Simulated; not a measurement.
# Calculated ¹¹⁵In nuclear quadrupole resonance for InP3 under strain

Cell: a structure deposited in the COD, relaxed with PBE at fixed cell and then changed (z stretched by 3 %, ions relaxed).

```xyz
8
Lattice="3.7245 2.1503 3.3939 -3.7245 2.1503 3.3939 0.0000 -4.3007 3.3939" Properties=species:S:1:pos:R:3 pbc="T T T"
In    0.0000    0.0000    2.7572
In    0.0000    0.0000    7.4243
P     2.0570   -1.1876    6.2404
P     0.0000    2.3752    6.2404
P    -2.0570   -1.1876    6.2404
P    -2.0570    1.1876    3.9411
P     2.0570    1.1876    3.9411
P     0.0000   -2.3752    3.9411
```

Atoms are numbered from 1 in the order listed; like atoms form one site, named after its first atom.

Method: Kohn–Sham DFT, PBE, plane waves and PAW, scalar-relativistic, 420 eV cutoff, Γ-centred 9×9×9 k-points, Fermi–Dirac smearing 0.05 eV.

¹¹⁵In: I = 9/2, Q = 772.0 mb (year-2017 value). Static lattice, zero field.

(1) The simulated lines lie at 4.29, 8.57, 12.9, 17.1 MHz. What are |C_Q|, η and |V_zz| at In?

## Answers

(1) For I = 9/2 and η = 0 the lines are |C_Q|/24 times 1, 2, 3 and 4; η shifts the lowest up most. Here |C_Q| = 103 MHz, η = 0.00 and |V_zz| = 5.51 × 10²¹ V/m². The calculation gives V_zz positive; the lines don't show the sign. The site has 6 P at 2.65–2.93 Å.

An axis of threefold or higher order runs through In, so V_zz lies along it and η is zero.

The run finds no gap above 0.1 eV (a metal, or nearly one), so the gradients can move by 10 % or more with the k-mesh. Without spin–orbit coupling (the program notes it for In) the gradients can shift by some per cent, and by up to a factor of two, as the program warns.

Timing: the run behind this (8 atoms in its input) took 78 s of wall time on one thread of Intel Xeon Platinum 8488C (Sapphire Rapids), with a peak memory of 0.78 GiB. The command was `dft run input.yaml --threads 1 --pin off --max-ram 3072MiB --backend cpu --events-out ev --progress --plain --runs-dir out`. The host was shared, so the time is rough. The program was a development build.
